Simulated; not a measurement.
**Zr4Cl: from a guess to a relaxed structure**

These are results of DFT PBE, scalar-relativistic, plane waves, PAW, not measurements. Cutoff 420 eV, Gaussian smearing, Γ-centred meshes. Cell and atoms relax first on a coarse mesh, the cell is then made exact in the group found at 0.06 to 0.08 Å, and last on a converged mesh; the steps can't lower the symmetry of their start. No spin polarisation.

This trial cell of Zr4Cl was written down by chemical analogy (P-3m1, No. 164). Its size is a guess.

```
Zr Cl
1.0
     3.23000    0.00000    0.00000
    -1.61500    2.79726    0.00000
     0.00000    0.00000   11.30000
Zr Cl
4 1
Direct
  0.66667 0.33333 0.84000
  0.33333 0.66667 0.16000
  0.66667 0.33333 0.38700
  0.33333 0.66667 0.61300
  0.00000 0.00000 0.00000
```

Energies over the elements count from the elements' standard structures at the same level (Cl₂ as a molecule), with no fitted energy shifts.

Q: Which structure results?

A: The symmetry stays P-3m1 (No. 164). The volume per atom grows by 7.7 %, from 20.4 to 22.0 Å³. The shortest distance goes from 2.60 Å (Zr–Cl) to 2.88 Å (Zr–Cl). Conventional cell: a = 3.255 Å, c = 11.981 Å. Zr on its first site is surrounded by 3 Cl at 2.88 Å and 9 Zr at 3.15–3.25 Å; around Zr on its second site lie 12 Zr at 3.15–3.25 Å; around Cl lie 6 Zr at 2.88 Å and 6 Cl at 3.25 Å.

```
Zr Cl
1.0
     3.25489    0.00000    0.00000
    -1.62744    2.81882    0.00000
     0.00000    0.00000   11.98121
Zr Cl
4 1
Direct
  0.66667 0.33333 0.81754
  0.33333 0.66667 0.18246
  0.66667 0.33333 0.39345
  0.33333 0.66667 0.60655
  0.00000 0.00000 0.00000
```

Q: Give its energy and gap.

A: The formation energy is −0.29 eV/atom. The gap on the 12×12×4 mesh of the 5-atom cell is 0 eV (a metal).

The last run used Gaussian smearing of 0.10 eV. A structure relaxed within its symmetry needn't be a true minimum. Another cell of the same search, in P-3m1, lies 194 meV/atom lower, so this cell isn't the stable form at this level.

Wall time of the runs, where recorded: PBE single point (5 atoms), 11 s; PBE cell relaxation (3 runs, 5 to 10 atoms), 19 s to 2.9 min each. They ran on one thread of Intel Xeon 6975P-C (Granite Rapids). Launch command: `dft run input.yaml --threads 1 --pin off --max-ram 2560MiB --backend cpu --events-out ev --progress --plain --runs-dir out`. The times give a sense of scale, and aren't a controlled comparison. The hosts were shared, so the times are rough. The program was a development build.
